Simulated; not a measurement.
HfPt: what a change of element does

Method: r²SCAN, scalar-relativistic; spin polarisation where moments were expected; PAW, 500 eV, Gaussian smearing of 0.05 eV.

HfPt was relaxed to zero pressure in the CsCl-type structure.

The structure is cubic, space group Pm-3m (No. 221). The conventional cell has a = 3.313 Å, b = 3.313 Å, c = 3.313 Å, α = 90.00°, β = 90.00°, γ = 90.00°. Hf (site symmetry m-3m) is surrounded by 8 Pt at 2.87 Å. Pt (site symmetry m-3m) is surrounded by 8 Hf at 2.87 Å. Neighbours are those within 15 % of a site's shortest distance, so a longer bond may be listed from one end only.

Results for HfPt: a (Å) 3.313, V (Å³/atom) 18.18, shortest unlike bond (Å) 2.87, gap (eV) metal, B0 (GPa) 194, E_f (eV/atom) -1.01.

Problem. All Hf is replaced by Zr and the cell relaxed again in the same space group. What comes out?

Solution. ZrPt: a (Å) 3.341, V (Å³/atom) 18.64, shortest unlike bond (Å) 2.89, gap (eV) metal, B0 (GPa) 180, E_f (eV/atom) -0.99.

The volume changes by +2.5 %, or +0.8 % in mean length, and the shortest unlike bond by 0.02 Å. The bulk modulus goes from 194.1 to 179.8 GPa. Hf has 32 electrons more than Zr, yet its cell differs by only −2.5 % in volume: the lanthanide contraction and relativistic effects offset the extra shell.

The heavy elements are treated without spin–orbit coupling. The PAW datasets are PBE ones. E_f is the formation energy from the elements run alike, at 0 K, without zero-point energy; it is good to about 0.01 eV/atom as a calculation.

All runs used the PAW datasets of the set soft_2.

Run times: 12 of the runs behind this (r2SCAN single point; inputs of 2 atoms) took 3.3 to 19 s of wall time each (median 4.3 s), on 2 threads of Arm Neoverse V1. Launch command: `dft run input.yaml --threads 2 --pin off --max-ram 2662MiB --backend cpu --events-out ev --progress --plain --runs-dir out`. The hosts were shared, and the program was a development build.
